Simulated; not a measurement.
Cu Kα1 powder pattern (kinematic, no thermal factors).
```tsv
2θ (°)	relative intensity	assignment
21.04	100	1 0 0
29.93	87	1 1 0
36.88	63	1 1 1
42.84	69	2 0 0
48.20	49	2 1 0
53.14	37	2 1 1
62.20	43	2 2 0
66.44	24	3 0 0
70.55	16	3 1 0
74.55	28	3 1 1
78.48	14	2 2 2
82.36	11	3 2 0
86.20	20	3 2 1
```

The pattern is computed from a structure relaxed with the program, DFT PBE, scalar-relativistic, plane waves, PAW. No spin polarisation. Its elements are Al, N, Ta.

Q: Give the structure.

A: TaAl₃N₄.
Space group Pm-3m (No. 221). a = 4.218 Å, b = 4.218 Å, c = 4.218 Å, α = 90.00°, β = 90.00°, γ = 90.00°
```
atom  site  symmetry       x       y       z
  Ta    1b      m-3m  0.5000  0.5000  0.5000
  Al    3d    4/mm.m  0.0000  0.5000  0.0000
   N    3c    4/mm.m  0.5000  0.0000  0.5000
   N    1a      m-3m  0.0000  0.0000  0.0000
```

A pattern alone doesn't exclude other cells with like lines; this is the one computed.

Another cell of TaAl3N4 relaxed alike, in P-3m1, lies 139 meV/atom lower, so this cell isn't the stable form at this level.

It was reached by relaxing an invented guess, and it needn't be the stable form of this composition.

Wall time of the runs with 8 atoms in the input, where recorded: PBE cell relaxation (2 runs), 11 to 35 s each; PBE single point, 56 s. They ran on one thread of Intel Xeon 6975P-C (Granite Rapids). This isn't a like-for-like benchmark. The hosts were shared, so the times are rough. The program was a development build.
